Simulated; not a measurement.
Method: DFT PBE, scalar-relativistic, plane waves, PAW. All cells share a 420 eV cutoff and Γ-centred k meshes spaced at most about 0.3 Å⁻¹ (about 0.25 or finer for metals, 2π included). Spin is collinear.

Each guess is relaxed in cell and atoms at zero pressure, on a coarse mesh first where it starts far from rest and then on a converged one. The steps can't lower the symmetry of the start, but it can rise. Energies are static (0 K, no zero-point motion).

Two unrelaxed guesses for RuBrCl3:

A. (collinear spin from parallel moments)

```yaml
crystal:
  lattice:
    - [4.76758, 0.00000, 0.00000]
    - [0.00000, 4.76758, 0.00000]
    - [0.00000, 0.00000, 4.76758]
  atoms:
    - { symbol: Ru, position: [0.00000, 0.00000, 0.00000] }
    - { symbol: Br, position: [0.50000, 0.50000, 0.50000] }
    - { symbol: Cl, position: [0.50000, 0.00000, 0.50000] }
    - { symbol: Cl, position: [0.00000, 0.50000, 0.50000] }
    - { symbol: Cl, position: [0.50000, 0.50000, 0.00000] }
```

B. (collinear spin from parallel moments)

```yaml
crystal:
  lattice:
    - [5.20269, 0.00000, 0.00000]
    - [0.00000, 5.20269, 0.00000]
    - [0.00000, 0.00000, 5.20269]
  atoms:
    - { symbol: Ru, position: [0.50000, 0.50000, 0.50000] }
    - { symbol: Br, position: [0.00000, 0.00000, 0.00000] }
    - { symbol: Cl, position: [0.00000, 0.50000, 0.50000] }
    - { symbol: Cl, position: [0.50000, 0.00000, 0.50000] }
    - { symbol: Cl, position: [0.50000, 0.50000, 0.00000] }
```

Problem. Which guess leads to the lower structure, and by how much?

Solution. B ends lower, by 0.99 eV/atom. A: Pm-3m at 21.7 Å³/atom → Pm-3m (cubic perovskite type) at 29.3 Å³/atom; B: Pm-3m at 28.2 Å³/atom → Pm-3m (cubic perovskite type) at 21.9 Å³/atom. Counting Br or Cl atoms around Ru (for each partner element, those within 1.25 times its shortest distance or 1.15 times the sum of covalent radii, where it is the nearest in units of that sum or under 1.3; the shortest distance is added where it is long for a bond), the end of A has Ru 12 from 3.7 Å and the end of B has Ru 6. End of A. Conventional cell: a = 5.274 Å. Around Ru lie 12 Cl at 3.73 Å (long contacts); around Cl lie 2 Br at 2.64 Å, 4 Ru at 3.73 Å and 8 Cl at 3.73 Å; Br has 6 Cl at 2.64 Å. End of B. Conventional cell: a = 4.786 Å. Ru has 6 Cl at 2.39 Å; around Br lie 12 Cl at 3.38 Å (long contacts); Cl has 2 Ru at 2.39 Å, 4 Br at 3.38 Å and 8 Cl at 3.38 Å.

Ends held by symmetry can be saddle points. Neither end is the lowest form computed: that has space group P4mm (No. 99) and lies 74 meV/atom below the better end. Even the lowest of the cells shown lies +0.04 eV/atom against the elements. Another magnetic order may lie lower. Some types were kept out of the candidates beforehand, so the set may lack a known form.
